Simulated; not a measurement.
Method: PBE, scalar-relativistic; no spin polarisation; PAW, 420 eV, 10×10×10 k-mesh, Gaussian smearing of 0.05 eV; PAW files: the program's generated set soft_2.

The calculation on RbXS2, where X is one element, gave:

```json
{
  "Space group": "R-3m (No. 166)",
  "Conventional cell": "a = 4.001 Å, b = 4.001 Å, c = 22.987 Å, α = 90.00°, β = 90.00°, γ = 120.00°",
  "Volume": "26.56 Å³/atom",
  "Band gap": "2.33 eV",
  "Smallest direct gap": "3.10 eV",
  "Bader charges": "Rb 0.78; X 1.93; S -1.36 e",
  "f electrons (orthogonalised atomic orbitals)": "X 13.99",
  "Formation energy from the elements (0 K, uncorrected)": "-1.82 eV/atom",
  "Bulk modulus (Birch–Murnaghan)": "44 GPa",
  "Pressure derivative B0′": "4.5"
}
```

Sites: Rb on 3b, X on 3a, S on 6c.

Which element is X?
A. Tm
B. Yb
C. Ta
D. Lu

D. X is Lu, so the compound is RbLuS2.

The start was a prototype's sites filled with these elements; the Crystallography Open Database holds the compound in this structure.

Kohn–Sham gaps of semilocal functionals lie under measured ones, often by a third or more. These numbers lack spin–orbit coupling.

Wall-clock times with 4 atoms in the input, where recorded: PBE fixed-volume relaxation (7 runs), 31 to 40 s each; PBE single point, 48 s. They ran on 2 threads of Intel Xeon Platinum 8375C (Ice Lake). Each time covers all that its run computed. The hosts were shared, so the times are rough. The program was a development build.
